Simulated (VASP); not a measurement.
CsI (rocksalt): gaps by functional in VASP

```cif
data_structure
_symmetry_space_group_name_H-M 'P 1'
_symmetry_Int_Tables_number 1
_cell_length_a 5.5058
_cell_length_b 5.5058
_cell_length_c 5.5058
_cell_angle_alpha 60.000
_cell_angle_beta 60.000
_cell_angle_gamma 60.000
_cell_volume 118.02
loop_
_atom_site_label
_atom_site_type_symbol
_atom_site_fract_x
_atom_site_fract_y
_atom_site_fract_z
_atom_site_occupancy
Cs1 Cs 0.00000 0.00000 0.00000 1
I1 I 0.50000 0.50000 0.50000 1
```

All runs share this cell. Band v is the last that the valence electrons fill when counted band by band, and c is the next. A negative gap between them is a band overlap, as in a metal.

Rank these levels of theory by the band gap that they give, smallest first.
A. r²SCAN
B. PBE with spin–orbit coupling
C. LDA
D. PBEsol
E. PBE

C (3.56 eV), B (3.60 eV), D (3.79 eV), E (3.91 eV), A (4.46 eV).

Cost: 5 timed runs behind this (inputs of 2 atoms) took 41 s to 4 min of wall time each (median 49 s), on one MPI rank of Intel Xeon Platinum 8488C. The hosts were shared with other jobs, which can slow a run.
